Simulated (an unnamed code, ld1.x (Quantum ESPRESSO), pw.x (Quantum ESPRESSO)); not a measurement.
Equation-of-state test of one TM potential (V (Z = 23))

V, norm-conserving Troullier–Martins (Kleinman–Bylander form), made with ld1.x (Quantum ESPRESSO) 7.5 (PBEsol, scalar-relativistic). Core [Ar], reference 3d3 4s0 4p0 (charge +2). Waves: 4s (bound, empty): rc 2.50 bohr; 3d (bound): rc 1.40 bohr; 4p (bound, empty): rc 3.20 bohr. Local part: the p channel. Core correction: none.

Crystal test: fcc V in pw.x 7.5, no spin, 15³ k-points, Fermi–Dirac smearing 0.01 Ry, cutoffs 135/540 Ry. The reference is all-electron LAPW (unnamed code) with the same functional, mesh and smearing; V0 and B0 come from Birch–Murnaghan fits to the pressures at five volumes. Errors are pseudo minus all-electron; Δ is the rms difference of the E(V) curves that follow from these fits, minima aligned, over ±6 % about the mean V0. Mesh and smearing are coarse, so the numbers serve the comparison and aren't converged zero-temperature values; the lattice is a test structure that the element need not adopt.

All-electron: a0 = 3.773 Å (V0 = 13.42 Å³/atom), B0 = 187.5 GPa.

How far does the potential miss the all-electron equation of state?

mean pressure error (GPa): -4.76; a0 (Å): 3.745; a0 error (%): -0.73; B0 error (%): +23.6; Δ (meV/atom): 13.1. The largest radius (3.20 bohr) exceeds half the bond length (2.52 bohr), so the spheres overlap, which is one possible source of error among others. This is a poor potential for the solid. Note: ghost state, extra bound levels that the all-electron valence spectrum of the same l lacks: s at -13.5 eV. A true bound ghost makes a file unfit for plane-wave use. Atomic configuration tests: 4 of 7 tests not solved or not reliable. The logarithmic derivative shows an extra or strongly shifted pseudo pole above the reference energy (s near -1.05 Ry).

| V (Å³/atom) | P all-electron (GPa) | P pseudo (GPa) |
| --- | --- | --- |
| 12.769 | 10.32 | 6.90 |
| 13.105 | 4.72 | 0.49 |
| 13.441 | -0.24 | -5.12 |
| 13.777 | -4.64 | -10.05 |
| 14.113 | -8.53 | -14.37 |

The run at the middle volume (120 k-points, 11 iterations) took about 28 s on one core of a shared host (Intel(R) Xeon(R) 6975P-C, 192 threads, 378 GiB, load 118).
